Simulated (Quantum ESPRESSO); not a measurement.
# RuAl(110), stepped through the number of layers, part 5 of 7

What law, if any, do the results for RuAl(110) follow against the number of layers?

Quantum ESPRESSO 7.5; plane-wave DFT, PBE, GBRV ultrasoft pseudopotentials.

So far. Step 5 (Ground state, 3 layers): The vacuum levels are read from the outermost 0.7 Å of the cell on either side. Step 5 (Ground state, 3 layers): Inside the slab this potential holds the local part of the pseudopotentials, which can be repulsive at the nuclei; only its value in the vacuum has a meaning of its own.

The structure was built from a prototype and need not be the compound's stable phase.

### 7. Ground state, 4 layers

m1.esm.in reads:

```
&control
  prefix = 'm1.esm'
  outdir = './out'
  pseudo_dir = './pseudo'
  calculation = 'scf'
  tprnfor = .true.
/
&system
  ibrav = 0
  nat = 8
  ntyp = 2
  ecutwfc = 40
  ecutrho = 200
  occupations = 'smearing'
  smearing = 'mv'
  degauss = 0.02
  assume_isolated = 'esm'
  esm_bc = 'bc1'
/
&electrons
  conv_thr = 1e-08
  mixing_beta = 0.25
  electron_maxstep = 160
  mixing_mode = 'local-TF'
  mixing_ndim = 12
/
ATOMIC_SPECIES
  Ru  101.0700  ru_pbe_v1.2.uspp.F.UPF
  Al  26.9815  al_pbe_v1.uspp.F.UPF
CELL_PARAMETERS angstrom
  3.00399312500000 0.00000000000000 0.00000000000000
  0.00000000000000 4.24681442200000 0.00000000000000
  0.00000000000000 0.00000000000000 22.43952612122490
ATOMIC_POSITIONS crystal
  Ru  0.000000000000 0.000000000000 -0.140538388400
  Al  0.500000000000 0.500000000000 -0.141421967200
  Ru  0.000000000000 0.500000000000 -0.046796856700
  Al  0.500000000000 0.000000000000 -0.046763129700
  Ru  0.000000000000 0.000000000000 0.046796856700
  Al  0.500000000000 0.500000000000 0.046763129700
  Ru  0.000000000000 0.500000000000 0.140538388400
  Al  0.500000000000 0.000000000000 0.141421967200
K_POINTS automatic
  12 8 1 0 0 0
```

Started as:

```sh
$ OMP_NUM_THREADS=1 mpirun -n 8 pw.x -nk 4 -in m1.esm.in > m1.esm.out
```

The program printed:

```text
[banner, memory and clock lines left out]
Program PWSCF v.7.5 starts
[...]
Message from routine setup:
[...]
number of electrons       =        76.00
     number of Kohn-Sham states=           46
     kinetic-energy cutoff     =      40.0000  Ry
     charge density cutoff     =     200.0000  Ry
[...]
number of k points=    35  Marzari-Vanderbilt smearing, width (Ry)=  0.0200
[...]
Dense  grid:    92227 G-vectors     FFT dimensions: (  25,  40, 192)
[...]
negative rho (up, down):  3.182E-01 0.000E+00
     Starting wfcs are   68 randomized atomic wfcs
[...]
negative rho (up, down):  3.078E-01 0.000E+00
[...]
estimated scf accuracy    <       8.82299521 Ry
[...]
negative rho (up, down):  3.062E-01 0.000E+00
[...]
estimated scf accuracy    <       5.54235536 Ry
[...]
negative rho (up, down):  3.048E-01 0.000E+00
[...]
estimated scf accuracy    <       0.96139493 Ry
[...]
negative rho (up, down):  3.093E-01 0.000E+00
[...]
estimated scf accuracy    <       0.18031500 Ry
[...]
negative rho (up, down):  3.038E-01 0.000E+00
[...]
estimated scf accuracy    <       0.13531513 Ry
[...]
negative rho (up, down):  3.114E-01 0.000E+00
[...]
estimated scf accuracy    <       0.95795206 Ry
[...]
negative rho (up, down):  3.114E-01 0.000E+00
[...]
estimated scf accuracy    <       0.02983645 Ry
[...]
negative rho (up, down):  3.117E-01 0.000E+00
[...]
estimated scf accuracy    <       0.04898066 Ry
[...]
negative rho (up, down):  3.114E-01 0.000E+00
[...]
estimated scf accuracy    <       0.04433438 Ry
[...]
negative rho (up, down):  3.116E-01 0.000E+00
[...]
estimated scf accuracy    <       0.01596871 Ry
[...]
negative rho (up, down):  3.108E-01 0.000E+00
[...]
estimated scf accuracy    <       0.00745132 Ry
[...]
negative rho (up, down):  3.104E-01 0.000E+00
[...]
estimated scf accuracy    <       0.00109182 Ry
[...]
negative rho (up, down):  3.096E-01 0.000E+00
[...]
estimated scf accuracy    <       0.00131988 Ry
[...]
negative rho (up, down):  3.084E-01 0.000E+00
[...]
estimated scf accuracy    <       0.00081403 Ry
[...]
negative rho (up, down):  3.091E-01 0.000E+00
[...]
estimated scf accuracy    <       0.00446311 Ry
[...]
negative rho (up, down):  3.096E-01 0.000E+00
[...]
estimated scf accuracy    <       0.00277286 Ry
[...]
negative rho (up, down):  3.098E-01 0.000E+00
[...]
estimated scf accuracy    <       0.00123732 Ry
[...]
negative rho (up, down):  3.099E-01 0.000E+00
[...]
estimated scf accuracy    <       0.00007259 Ry
[...]
negative rho (up, down):  3.100E-01 0.000E+00
[...]
estimated scf accuracy    <       0.00074754 Ry
[...]
negative rho (up, down):  3.106E-01 0.000E+00
[...]
estimated scf accuracy    <       0.00098293 Ry
[...]
negative rho (up, down):  3.104E-01 0.000E+00
[...]
estimated scf accuracy    <       0.00065204 Ry
[...]
negative rho (up, down):  3.105E-01 0.000E+00
[...]
estimated scf accuracy    <       0.00000768 Ry
[...]
negative rho (up, down):  3.104E-01 0.000E+00
[...]
estimated scf accuracy    <       0.00000663 Ry
[...]
negative rho (up, down):  3.105E-01 0.000E+00
[...]
estimated scf accuracy    <       0.00000330 Ry
[...]
negative rho (up, down):  3.105E-01 0.000E+00
[...]
estimated scf accuracy    <       0.00003721 Ry
[...]
negative rho (up, down):  3.105E-01 0.000E+00
[...]
estimated scf accuracy    <       0.00012307 Ry
[...]
negative rho (up, down):  3.105E-01 0.000E+00
[...]
estimated scf accuracy    <       0.00014779 Ry
[...]
negative rho (up, down):  3.104E-01 0.000E+00
[...]
estimated scf accuracy    <       0.00032295 Ry
[...]
negative rho (up, down):  3.104E-01 0.000E+00
[...]
estimated scf accuracy    <       0.00000216 Ry
[...]
negative rho (up, down):  3.104E-01 0.000E+00
[...]
estimated scf accuracy    <       0.00001533 Ry
[...]
negative rho (up, down):  3.104E-01 0.000E+00
[...]
estimated scf accuracy    <       0.00002015 Ry
[...]
negative rho (up, down):  3.104E-01 0.000E+00
[...]
estimated scf accuracy    <       0.00009826 Ry
[...]
negative rho (up, down):  3.104E-01 0.000E+00
[...]
estimated scf accuracy    <       0.00013897 Ry
[...]
negative rho (up, down):  3.104E-01 0.000E+00
[...]
estimated scf accuracy    <       0.00006889 Ry
[...]
negative rho (up, down):  3.105E-01 0.000E+00
[...]
estimated scf accuracy    <       0.00005794 Ry
[...]
negative rho (up, down):  3.105E-01 0.000E+00
[...]
estimated scf accuracy    <       0.00006404 Ry
[...]
negative rho (up, down):  3.105E-01 0.000E+00
[...]
estimated scf accuracy    <       0.00005979 Ry
[...]
negative rho (up, down):  3.104E-01 0.000E+00
[...]
estimated scf accuracy    <       0.00003113 Ry
[...]
negative rho (up, down):  3.104E-01 0.000E+00
[...]
estimated scf accuracy    <       0.00000016 Ry
[...]
negative rho (up, down):  3.104E-01 0.000E+00
[...]
estimated scf accuracy    <       0.00000172 Ry
[...]
negative rho (up, down):  3.104E-01 0.000E+00
[...]
estimated scf accuracy    <       0.00000014 Ry
[...]
negative rho (up, down):  3.104E-01 0.000E+00
[...]
estimated scf accuracy    <       0.00000027 Ry
[...]
negative rho (up, down):  3.104E-01 0.000E+00
[...]
the Fermi energy is    -4.6984 ev
!    total energy              =    -803.97647310 Ry
     estimated scf accuracy    <          1.3E-09 Ry
     smearing contrib. (-TS)   =       0.00404382 Ry
     internal energy E=F+TS    =    -803.98051692 Ry
[...]
one-electron contribution =    8011.03292373 Ry
     hartree contribution      =   -4021.33861016 Ry
     xc contribution           =    -121.25162911 Ry
     ewald contribution        =   -4672.42320137 Ry
     convergence has been achieved in  43 iterations
     negative rho (up, down):  3.104E-01 0.000E+00
[...]
Total force =     0.001743     Total SCF correction =     0.000202
[...]
```

Run time: 3.2 min. Hardware: 8 MPI ranks of Arm Neoverse V2, shared host; peak memory 1.1 GiB; 25 min of CPU time.

This step gave:

* Fermi energy: -4.698 eV
* vacuum line at the lower end of the cell, over the Fermi level: 4.698 eV
* vacuum line at the upper end of the cell, over the Fermi level: 4.698 eV

Inside the slab this potential holds the local part of the pseudopotentials, which can be repulsive at the nuclei; only its value in the vacuum has a meaning of its own.

### 8. Relaxation with pw.x, 8 layers

System of this step: RuAl(110), 8 layers. The cell holds 16 atoms: 8 Ru and 8 Al. Cell: a = 3.004 Å, b = 4.247 Å, c = 30.933 Å, α = 90.0°, β = 90.0°, γ = 90.0°. It derives from RuAl. Vacuum lies along c.

m5.relax.in reads:

```
&control
  prefix = 'm5.relax'
  outdir = './out'
  pseudo_dir = './pseudo'
  nstep = 40
  forc_conv_thr = 0.001
  calculation = 'relax'
/
&system
  ibrav = 0
  nat = 16
  ntyp = 2
  ecutwfc = 40
  ecutrho = 200
  occupations = 'smearing'
  smearing = 'mv'
  degauss = 0.02
/
&electrons
  conv_thr = 1e-08
  mixing_beta = 0.4
  electron_maxstep = 120
  mixing_mode = 'local-TF'
/
&ions
/
ATOMIC_SPECIES
  Ru  101.0700  ru_pbe_v1.2.uspp.F.UPF
  Al  26.9815  al_pbe_v1.uspp.F.UPF
CELL_PARAMETERS angstrom
  3.00399312500000 0.00000000000000 0.00000000000000
  0.00000000000000 4.24681442200000 0.00000000000000
  0.00000000000000 0.00000000000000 30.93315496522490
ATOMIC_POSITIONS crystal
  Ru  0.000000000000 0.000000000000 0.259742410793
  Al  0.500000000000 0.500000000000 0.259742410793
  Ru  0.000000000000 0.500000000000 0.328387436281
  Al  0.500000000000 0.000000000000 0.328387436281
  Ru  0.000000000000 0.000000000000 0.397032461769 0 0 0
  Al  0.500000000000 0.500000000000 0.397032461769 0 0 0
  Ru  0.000000000000 0.500000000000 0.465677487256 0 0 0
  Al  0.500000000000 0.000000000000 0.465677487256 0 0 0
  Ru  0.000000000000 0.000000000000 0.534322512744 0 0 0
  Al  0.500000000000 0.500000000000 0.534322512744 0 0 0
  Ru  0.000000000000 0.500000000000 0.602967538231 0 0 0
  Al  0.500000000000 0.000000000000 0.602967538231 0 0 0
  Ru  0.000000000000 0.000000000000 0.671612563719
  Al  0.500000000000 0.500000000000 0.671612563719
  Ru  0.000000000000 0.500000000000 0.740257589207
  Al  0.500000000000 0.000000000000 0.740257589207
K_POINTS automatic
  12 8 1 0 0 0
```

Started as:

```sh
$ OMP_NUM_THREADS=1 mpirun -n 8 pw.x -nk 4 -in m5.relax.in > m5.relax.out
```

The program printed:

```text
[banner, memory and clock lines left out]
Program PWSCF v.7.5 starts
[...]
Message from routine setup:
[...]
number of electrons       =       152.00
     number of Kohn-Sham states=           91
     kinetic-energy cutoff     =      40.0000  Ry
     charge density cutoff     =     200.0000  Ry
[...]
number of k points=    35  Marzari-Vanderbilt smearing, width (Ry)=  0.0200
[...]
Dense  grid:   127179 G-vectors     FFT dimensions: (  25,  40, 270)
[...]
negative rho (up, down):  6.188E-01 0.000E+00
     Starting wfcs are  136 randomized atomic wfcs
[...]
negative rho (up, down):  5.793E-01 0.000E+00
[...]
estimated scf accuracy    <      19.47838675 Ry
[...]
negative rho (up, down):  5.677E-01 0.000E+00
[...]
estimated scf accuracy    <       4.95319785 Ry
[...]
negative rho (up, down):  5.758E-01 0.000E+00
[...]
estimated scf accuracy    <       0.55128892 Ry
[...]
negative rho (up, down):  6.104E-01 0.000E+00
[...]
estimated scf accuracy    <       0.22648910 Ry
[...]
negative rho (up, down):  6.082E-01 0.000E+00
[...]
estimated scf accuracy    <       0.29168754 Ry
[...]
negative rho (up, down):  6.072E-01 0.000E+00
[...]
estimated scf accuracy    <       0.02952740 Ry
[...]
negative rho (up, down):  6.076E-01 0.000E+00
[...]
estimated scf accuracy    <       0.00274799 Ry
[...]
negative rho (up, down):  6.065E-01 0.000E+00
[...]
estimated scf accuracy    <       0.00069680 Ry
[...]
negative rho (up, down):  6.049E-01 0.000E+00
[...]
estimated scf accuracy    <       0.00072201 Ry
[...]
negative rho (up, down):  6.040E-01 0.000E+00
[...]
estimated scf accuracy    <       0.00033463 Ry
[...]
negative rho (up, down):  6.052E-01 0.000E+00
[...]
estimated scf accuracy    <       0.00006122 Ry
[...]
negative rho (up, down):  6.054E-01 0.000E+00
[...]
estimated scf accuracy    <       0.00023528 Ry
[...]
negative rho (up, down):  6.054E-01 0.000E+00
[...]
estimated scf accuracy    <       0.00001316 Ry
[...]
negative rho (up, down):  6.052E-01 0.000E+00
[...]
estimated scf accuracy    <       0.00000789 Ry
[...]
negative rho (up, down):  6.053E-01 0.000E+00
[...]
estimated scf accuracy    <       0.00000158 Ry
[...]
negative rho (up, down):  6.052E-01 0.000E+00
[...]
estimated scf accuracy    <       0.00000007 Ry
[...]
negative rho (up, down):  6.052E-01 0.000E+00
[...]
estimated scf accuracy    <       0.00000003 Ry
[...]
negative rho (up, down):  6.052E-01 0.000E+00
[...]
the Fermi energy is     6.7107 ev
!    total energy              =   -1608.20803167 Ry
     estimated scf accuracy    <          1.8E-09 Ry
     smearing contrib. (-TS)   =       0.00821966 Ry
     internal energy E=F+TS    =   -1608.21625133 Ry
[...]
one-electron contribution =  -13327.63801733 Ry
     hartree contribution      =    6695.97764771 Ry
     xc contribution           =    -242.88966129 Ry
     ewald contribution        =    5266.33377957 Ry
     convergence has been achieved in  18 iterations
     negative rho (up, down):  6.052E-01 0.000E+00
[...]
Total force =     0.007875     Total SCF correction =     0.000089
[...]
negative rho (up, down):  6.041E-01 0.000E+00
[...]
negative rho (up, down):  6.041E-01 0.000E+00
[...]
estimated scf accuracy    <       0.00782792 Ry
[...]
negative rho (up, down):  6.041E-01 0.000E+00
[...]
estimated scf accuracy    <       0.00085458 Ry
[...]
negative rho (up, down):  6.041E-01 0.000E+00
[...]
estimated scf accuracy    <       0.00068014 Ry
[...]
negative rho (up, down):  6.041E-01 0.000E+00
[...]
estimated scf accuracy    <       0.00003118 Ry
[...]
negative rho (up, down):  6.041E-01 0.000E+00
[...]
estimated scf accuracy    <       0.00000237 Ry
[...]
negative rho (up, down):  6.041E-01 0.000E+00
[...]
estimated scf accuracy    <       0.00000151 Ry
[...]
negative rho (up, down):  6.041E-01 0.000E+00
[...]
estimated scf accuracy    <       0.00000051 Ry
[...]
negative rho (up, down):  6.041E-01 0.000E+00
[...]
estimated scf accuracy    <       0.00000011 Ry
[...]
negative rho (up, down):  6.041E-01 0.000E+00
[...]
estimated scf accuracy    <       0.00000004 Ry
[...]
negative rho (up, down):  6.042E-01 0.000E+00
[...]
the Fermi energy is     6.7111 ev
!    total energy              =   -1608.20808948 Ry
     estimated scf accuracy    <          4.4E-09 Ry
     smearing contrib. (-TS)   =       0.00819784 Ry
     internal energy E=F+TS    =   -1608.21628733 Ry
[...]
one-electron contribution =  -13334.19162368 Ry
     hartree contribution      =    6699.25568039 Ry
     xc contribution           =    -242.89251704 Ry
     ewald contribution        =    5269.61217301 Ry
     convergence has been achieved in  10 iterations
     negative rho (up, down):  6.042E-01 0.000E+00
[...]
Total force =     0.006860     Total SCF correction =     0.000224
[...]
WARNING: bfgs curvature condition failed, Theta= 0.925
[...]
negative rho (up, down):  6.027E-01 0.000E+00
[...]
negative rho (up, down):  6.027E-01 0.000E+00
[...]
estimated scf accuracy    <       0.01105305 Ry
[...]
negative rho (up, down):  6.027E-01 0.000E+00
[...]
estimated scf accuracy    <       0.00123500 Ry
[...]
negative rho (up, down):  6.026E-01 0.000E+00
[...]
estimated scf accuracy    <       0.00092278 Ry
[...]
negative rho (up, down):  6.026E-01 0.000E+00
[...]
estimated scf accuracy    <       0.00003867 Ry
[...]
negative rho (up, down):  6.026E-01 0.000E+00
[...]
estimated scf accuracy    <       0.00000300 Ry
[...]
negative rho (up, down):  6.026E-01 0.000E+00
[...]
estimated scf accuracy    <       0.00000199 Ry
[...]
negative rho (up, down):  6.027E-01 0.000E+00
[...]
estimated scf accuracy    <       0.00000070 Ry
[...]
negative rho (up, down):  6.027E-01 0.000E+00
[...]
estimated scf accuracy    <       0.00000016 Ry
[...]
negative rho (up, down):  6.027E-01 0.000E+00
[...]
estimated scf accuracy    <       0.00000006 Ry
[...]
negative rho (up, down):  6.027E-01 0.000E+00
[...]
estimated scf accuracy    <          7.7E-09 Ry
[...]
negative rho (up, down):  6.027E-01 0.000E+00
[...]
estimated scf accuracy    <          2.4E-09 Ry
[...]
negative rho (up, down):  6.027E-01 0.000E+00
[...]
estimated scf accuracy    <          3.3E-10 Ry
[...]
negative rho (up, down):  6.027E-01 0.000E+00
[...]
the Fermi energy is     6.7135 ev
!    total energy              =   -1608.20837373 Ry
     estimated scf accuracy    <          3.9E-11 Ry
     smearing contrib. (-TS)   =       0.00799360 Ry
     internal energy E=F+TS    =   -1608.21636733 Ry
[...]
one-electron contribution =  -13411.04933034 Ry
     hartree contribution      =    6737.68976756 Ry
     xc contribution           =    -242.92579405 Ry
     ewald contribution        =    5308.06898950 Ry
     convergence has been achieved in  14 iterations
     negative rho (up, down):  6.027E-01 0.000E+00
[...]
Total force =     0.004221     Total SCF correction =     0.000022
[...]
negative rho (up, down):  6.032E-01 0.000E+00
[...]
negative rho (up, down):  6.032E-01 0.000E+00
[...]
estimated scf accuracy    <       0.01751891 Ry
[...]
negative rho (up, down):  6.031E-01 0.000E+00
[...]
estimated scf accuracy    <       0.00232489 Ry
[...]
negative rho (up, down):  6.031E-01 0.000E+00
[...]
estimated scf accuracy    <       0.00118938 Ry
[...]
negative rho (up, down):  6.031E-01 0.000E+00
[...]
estimated scf accuracy    <       0.00004837 Ry
[...]
negative rho (up, down):  6.031E-01 0.000E+00
[...]
estimated scf accuracy    <       0.00000267 Ry
[...]
negative rho (up, down):  6.031E-01 0.000E+00
[...]
estimated scf accuracy    <       0.00000
```

Run time: 20 min. Hardware: 8 MPI ranks; peak memory 1.8 GiB; 2.7 h of CPU time.

Relaxation path:

| step | energy less that of the first step (eV) | largest force (eV/Å) |
| --- | --- | --- |
| 1 | 0.0000 | 0.1331 |
| 2 | -0.0008 | 0.1137 |
| 3 | -0.0015 | 0.0926 |
| 4 | -0.0025 | 0.0635 |
| 5 | -0.0035 | 0.0467 |
| 6 | -0.0044 | 0.0656 |
| 7 | -0.0047 | 0.0586 |
| 8 | -0.0050 | 0.0395 |
| 9 | -0.0053 | 0.0148 |

The atoms that moved most (Å):

| atom | dx | dy | dz | length |
| --- | --- | --- | --- | --- |
| Ru1 | 0.000 | 0.000 | 0.033 | 0.033 |
| Ru15 | 0.000 | 0.000 | -0.033 | 0.033 |
| Al2 | 0.000 | 0.000 | 0.021 | 0.021 |
| Al16 | 0.000 | 0.000 | -0.021 | 0.021 |
| Ru3 | 0.000 | 0.000 | 0.016 | 0.016 |
| Ru13 | 0.000 | 0.000 | -0.016 | 0.016 |
| Al4 | 0.000 | 0.000 | 0.013 | 0.013 |
| Al14 | 0.000 | 0.000 | -0.013 | 0.013 |

Final coordinates:

```cif
data_structure
_symmetry_space_group_name_H-M 'P 1'
_symmetry_Int_Tables_number 1
_cell_length_a 3.0040
_cell_length_b 4.2468
_cell_length_c 30.9332
_cell_angle_alpha 90.000
_cell_angle_beta 90.000
_cell_angle_gamma 90.000
_cell_volume 394.63
loop_
_atom_site_label
_atom_site_type_symbol
_atom_site_fract_x
_atom_site_fract_y
_atom_site_fract_z
_atom_site_occupancy
Ru1 Ru 0.00000 0.00000 0.26081 1
Al2 Al 0.50000 0.50000 0.26041 1
Ru3 Ru 0.00000 0.50000 0.32891 1
Al4 Al 0.50000 0.00000 0.32881 1
Ru5 Ru 0.00000 0.00000 0.39703 1
Al6 Al 0.50000 0.50000 0.39703 1
Ru7 Ru 0.00000 0.50000 0.46568 1
Al8 Al 0.50000 0.00000 0.46568 1
Ru9 Ru 0.00000 0.00000 0.53432 1
Al10 Al 0.50000 0.50000 0.53432 1
Ru11 Ru 0.00000 0.50000 0.60297 1
Al12 Al 0.50000 0.00000 0.60297 1
Ru13 Ru 0.00000 0.00000 0.67109 1
Al14 Al 0.50000 0.50000 0.67119 1
Ru15 Ru 0.00000 0.50000 0.73919 1
Al16 Al 0.50000 0.00000 0.73959 1
```

 On the free atoms the largest force ends at 0.015 eV/Å.

Numbers from this step:

* free energy: -21880.7903 eV
* Fermi energy: 6.712 eV

(Part 5 of 7 ends here.)

[Logs are printed without paths, hosts, clocks, repeated set-up lines and the standing remarks that a program may print on its own settings, such as how far it seeks lower states.]

[Hosts, paths, dates, database ids (printed as entryN), source tags and the programs' standing remarks are cut or masked in the printed files.]

[Maps of the electrostatic potential energy from the unnamed code leave out the sawtooth potential of an applied field or a dipole correction, so their vacuum need not be flat; planar profiles and work functions include it.]
